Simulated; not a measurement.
## Charge transition levels of Be started in the widest void in wurtzite BN

Supercell of 97 atoms (a = 7.623 Å, b = 8.802 Å, c = 8.407 Å, α = 90.00°, β = 90.00°, γ = 90.00°), the single k point (¼, ¼, ¼) without its symmetry partners, the program with PAW and plane waves, without spin–orbit coupling. Each charge state was relaxed with PBEsol; other functionals are single points on PBEsol atoms; where several starts ran, each row takes the lowest. The valence top and gap of the host come from its small cell on a dense mesh, with the band extrema sought between the mesh points, lined up by the mean potential. Energies hold the monopole and alignment terms (assumed dielectric constant 7) and put the Fermi level at the host's valence top.

PBEsol (host gap 4.96 eV):

```tsv
charge	energy less that of q = +2 (eV)	moment (μB)	nearest atoms to the placed atom or the middle of the vacant sites (Å)
+2	0.000	0 (no spin)	N 1.62, N 1.62, N 1.62, B 1.84
+1	3.810	1.0	N 1.56, N 1.56, N 1.56, B 1.84
0	8.015	0 (no spin)	N 1.55, N 1.55, N 1.57, B 1.70
```

Problem. Where do the PBEsol transition levels lie? A level (q/q′) is [E(q′) − E(q)]/(q − q′).

Solution. Among the charges computed, from the valence top: (+2/+1) at 3.81 eV; (+1/0) at 4.20 eV.

HSE06 (host gap 6.52 eV):

| charge | energy less that of q = +2 (eV) | moment (μB) | nearest atoms to the placed atom or the middle of the vacant sites (Å) |
| --- | --- | --- | --- |
| +2 | 0.000 | 0 (no spin) | N 1.62, N 1.62, N 1.62, B 1.84 |
| +1 | 4.848 | 1.0 | N 1.56, N 1.56, N 1.56, B 1.84 |
| 0 | 10.052 | 0 (no spin) | N 1.55, N 1.55, N 1.57, B 1.70 |

Problem. Where do the HSE06 transition levels lie? A level (q/q′) is [E(q′) − E(q)]/(q − q′).

Solution. Among the charges computed, from the valence top: (+2/+1) at 4.85 eV; (+1/0) at 5.20 eV.

Problem. By HSE06 the formation energies against the elements at the valence top are 1.42 eV (q = +2), 6.28 eV (q = +1), 11.48 eV (q = 0). Which of these states is stable with the Fermi level 1.63 eV above the valence top?

Solution. E(q) + q·E_F gives 4.68 eV (q = +2), 7.91 eV (q = +1), 11.48 eV (q = 0), so q = +2 (charges beyond the list could lie lower).

Each state relaxed from few starts and may have missed a lower structure; the structure can change with the charge, also beyond the atoms listed.

Beryllium in the void acts as a double donor: among the charges computed, +2 is lowest over most of the gap, and both levels lie in its upper part with either functional. The reason is that Be readily gives up its two 2s electrons, leaving a small, closed-shell ion that the neighbouring nitrogen atoms stabilise electrostatically. The levels are nevertheless too far below the conduction band for a shallow donor. Together with the contraction of the nearest Be–B distance from 1.84 to 1.70 Å in the neutral state, this suggests that the returning electrons occupy a localised orbital with some Be–B bonding character. The +1 state has only a narrow window of stability, probably because relaxation offsets much of the repulsion between the two electrons. In p-type material such interstitials would take up holes and so counteract acceptors, including Be on boron sites. An open-shell neutral state was not tested; if it lay lower, it would narrow the +1 window further or close it.

Timing: 16 of the runs behind this (inputs of 2 to 97 atoms) took 0.6 s to 12 min of wall time each (median 11 s), on 7 to 8 threads of Arm Neoverse V2, plus one NVIDIA GB200 or GB300 GPU for 12 of the runs. Of these: PBEsol single point (5 runs, 2 to 96 atoms), 0.6 to 3.6 s each on 7 to 8 threads, plus one NVIDIA GB300 GPU for 3 of the runs; PBEsol relaxation (2 runs, 97 atoms), 7.2 to 14 s each on one NVIDIA GB200 GPU, with 8 threads; HSE06 single point (8 runs, 2 to 97 atoms), 11 s to 12 min each on 7 to 8 threads, plus one NVIDIA GB200 or GB300 GPU for 6 of the runs. Launch command of the longest: `dft run in.yaml --threads 8 --pin off --max-ram 118750MiB --runs-dir r --events-out ev --progress --plain --backend cuda --devices 0,`. The times give a sense of scale, and aren't a controlled comparison. The machines were shared, so the times are rough. The program was a development build.
